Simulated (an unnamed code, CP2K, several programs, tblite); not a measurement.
Energy against volume for CaSe, CsCl type, at fixed shape and fractional coordinates, computed by several methods (PBE and r2SCAN, where shown, with plane waves in the unnamed code); the cell shown is that of r2SCAN. Space group Pm-3m (No. 221), cubic; conventional cell a = 3.635 Å, 24.01 Å³ an atom. Around Ca lie 8 Se at 3.15 Å; around Se lie 8 Ca at 3.15 Å. Note: simulated data, non-magnetic, for a generated structure that need not be the stable one. Energies count from each curve's lowest point; fits are third-order Birch-Murnaghan.

Space group Pm-3m (No. 221). a = 3.635 Å, b = 3.635 Å, c = 3.635 Å, α = 90.00°, β = 90.00°, γ = 90.00°

| atom | site | symmetry | x | y | z |
| --- | --- | --- | --- | --- | --- |
| Ca | 1a | m-3m | 0.0000 | 0.0000 | 0.0000 |
| Se | 1b | m-3m | 0.5000 | 0.5000 | 0.5000 |

GFN1-xTB (tblite), on the shape of the cell shown, as a cluster of 54 atoms at the zone centre:
```
V (Å³/atom)  E (meV/atom)
     21.129          0.00
     22.570         13.35
     24.011         57.56
     25.451        123.39
     26.892        204.53
```
This method gives a far smaller gap than DFT in a full basis, or none.
The lowest point is an end point, so the minimum isn't bracketed.

PBE/SZV (CP2K), on the shape of the cell shown:

| V (Å³/atom) | E (meV/atom) |
| --- | --- |
| 21.129 | 443.78 |
| 22.570 | 254.40 |
| 24.011 | 127.22 |
| 25.451 | 46.37 |
| 26.892 | 0.00 |

The lowest point is an end point, so the minimum isn't bracketed.

GFN2-xTB (tblite), on the shape of the cell shown, as a cluster of 54 atoms at the zone centre:
```csv
V (Å³/atom),E (meV/atom)
21.129,199.34
22.570,114.78
24.011,58.77
25.451,22.13
26.892,0.00
```
The lowest point is an end point, so the minimum isn't bracketed.

Task: PBE/DZVP (CP2K), on the shape of the cell shown, gives
```csv
V (Å³/atom),E (meV/atom)
21.129,107.55
22.570,33.47
24.011,1.20
25.451,0.00
26.892,21.90
```
What equilibrium volume and bulk modulus follow?

Result: V₀ = 24.78 Å³ an atom and B₀ = 50 GPa.

light PBE (260 eV, its own mesh), on the shape of the cell shown:

| V (Å³/atom) | E (meV/atom) |
| --- | --- |
| 22.090 | 46.26 |
| 23.050 | 17.18 |
| 24.011 | 4.60 |
| 24.971 | 0.00 |
| 25.932 | 22.48 |
| 26.892 | 35.39 |

The points scatter about a smooth fit, as a low cutoff and a light mesh can make them, so no fit is quoted.

Spin-orbit coupling is left out.

Wall times, where recorded: PBE single point in the unnamed code (6 runs, 2 atoms), 0.36 to 0.47 s each on 2 threads. They ran on Arm Neoverse V1. Each time covers all that its run computed. The hosts were shared with other jobs. The unnamed code was a development build.
